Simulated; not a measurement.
## Ga started on a Na site in rocksalt NaF, 64 atoms, charge 0

All numbers come from an electronic-structure code (PAW, plane waves, no spin–orbit coupling) at the single k point (¼, ¼, ¼) without its symmetry partners. The atoms were relaxed with PBEsol in a fixed cell; other functionals are single points on those atoms unless said otherwise. The valence top and gap of the host come from its small cell on a dense mesh, with the band extrema sought between the mesh points, lined up by the mean potential, PBEsol gap 6.20 eV, HSE06 gap 8.50 eV, r²SCAN gap 7.15 eV.

Cell: a = 9.260 Å, b = 9.260 Å, c = 9.260 Å, α = 90.00°, β = 90.00°, γ = 90.00°.

Nearest atoms after relaxation, from the placed atom (for vacancies from the middle of the vacant sites): F at 2.41 Å, F at 2.42 Å, F at 2.42 Å, F at 2.42 Å, F at 2.43 Å, F at 2.43 Å, Na at 3.29 Å, Na at 3.29 Å.

Chemical potentials μ are those of reference phases of the elements at zero temperature by the same functional (the usual solids, diamond for C, grey Sn, and the molecules H2, N2, O2, F2, Cl2, Br2 and S8).

```csv
functional,E(defect) − E(host) − Σ nμ + q·E_VBM (eV),monopole (eV),alignment (eV),formation energy at E_F = VBM (eV),moment (μB),"wall time, shared host"
PBEsol,2.91,0.00,0.00,2.91,0 (no spin),25 s on 8 threads of EPYC 7R43 (relaxation)
HSE06,3.29,0.00,0.00,3.29,0 (no spin),3.4 min on 8 threads of EPYC 7R43
r²SCAN,3.40,0.00,0.00,3.40,0 (no spin),28 s on 8 threads of EPYC 7R43
```

HSE06 one-electron levels near the gap (the ten most localised at most), from the host's valence top:

```tsv
level (eV)	spin	filling	atoms sharing it	element of the atom with most weight
3.83	both	2.00	3.6	Ga
```

r²SCAN one-electron levels near the gap (the ten most localised at most), from the host's valence top:

| level (eV) | spin | filling | atoms sharing it | element of the atom with most weight |
| --- | --- | --- | --- | --- |
| -0.14 | both | 2.00 | 23.8 | spread |
| -0.14 | both | 2.00 | 23.8 | spread |
| -0.13 | both | 2.00 | 16.3 | F |
| -0.13 | both | 2.00 | 22.8 | spread |
| -0.12 | both | 2.00 | 24.9 | spread |
| -0.12 | both | 2.00 | 24.9 | spread |
| -0.10 | both | 2.00 | 21.3 | spread |
| -0.10 | both | 2.00 | 21.3 | spread |
| -0.09 | both | 2.00 | 25.8 | spread |
| 3.24 | both | 2.00 | 4.0 | Ga |

All elements are taken at their own reference at once; growth conditions shift these energies, within the limits that competing phases set.

One k point and a cell of this size can leave errors of several tenths of an eV in such numbers.
